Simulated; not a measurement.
Computed with an electronic-structure code, DFT PBE, scalar-relativistic, plane waves, PAW. All cells share a 420 eV cutoff and Γ-centred k meshes spaced at most about 0.3 Å⁻¹ (about 0.25 or finer for metals, 2π included). No spin polarisation.

All energies are static (0 K, no zero-point motion).

Compare these two cells of CaHf3, each relaxed at this level.

A.

```cif
data_structure
_symmetry_space_group_name_H-M 'P6_3/mmc'
_symmetry_Int_Tables_number 194
_cell_length_a 5.0601
_cell_length_b 5.0601
_cell_length_c 9.3592
_cell_angle_alpha 90.000
_cell_angle_beta 90.000
_cell_angle_gamma 120.000
_cell_volume 207.53
loop_
_atom_site_label
_atom_site_type_symbol
_atom_site_symmetry_multiplicity
_atom_site_Wyckoff_symbol
_atom_site_fract_x
_atom_site_fract_y
_atom_site_fract_z
_atom_site_occupancy
Ca1 Ca 2 c 0.33333 0.66667 0.25000 1
Hf1 Hf 2 b 0.00000 0.00000 0.25000 1
Hf2 Hf 4 f 0.33333 0.66667 0.59262 1
```

B.

```cif
data_structure
_symmetry_space_group_name_H-M 'Pm-3m'
_symmetry_Int_Tables_number 221
_cell_length_a 4.6079
_cell_length_b 4.6079
_cell_length_c 4.6079
_cell_angle_alpha 90.000
_cell_angle_beta 90.000
_cell_angle_gamma 90.000
_cell_volume 97.84
loop_
_atom_site_label
_atom_site_type_symbol
_atom_site_symmetry_multiplicity
_atom_site_Wyckoff_symbol
_atom_site_fract_x
_atom_site_fract_y
_atom_site_fract_z
_atom_site_occupancy
Ca1 Ca 1 a 0.00000 0.00000 0.00000 1
Hf1 Hf 3 c 0.00000 0.50000 0.50000 1
```

Task: Which would you expect to be lower, and how large is the difference?

Result: B is lower, by 0.40 eV/atom. A has the Na3As type, space group P6_3/mmc (No. 194), 25.9 Å³/atom and no gap on its mesh; B has the Cu3Au (L1_2) type, space group Pm-3m (No. 221), 24.5 Å³/atom and no gap. Counting all near atoms (those within 1.25 times the shortest distance at each site; a plus sign parts nearer from farther groups; a slash parts the counts of unlike sites), A has Ca 11, Hf 3+6/11 and B has Ca 12, Hf 12. The denser one is the lower, and pressure would at first widen the difference. Even the lower one lies +0.41 eV/atom against the reference forms of the elements (uncorrected), so neither is stable at this level. In A, Ca is surrounded by 3 Hf at 2.92 Å and 8 Hf at 3.21–3.27 Å; Hf on a site of symmetry -6m2 is surrounded by 3 Ca at 2.92 Å and 6 Hf at 3.27 Å; Hf on a site of symmetry 3m is surrounded by 1 Hf at 2.95 Å, 4 Ca at 3.21–3.27 Å and 6 Hf at 3.27–3.40 Å. In B, around Ca lie 12 Hf at 3.26 Å; around Hf lie 4 Ca at 3.26 Å and 8 Hf at 3.26 Å. Both come from invented guesses.

Spin–orbit coupling, which can matter for Hf, is left out. Cells relaxed within their symmetry can be saddle points.
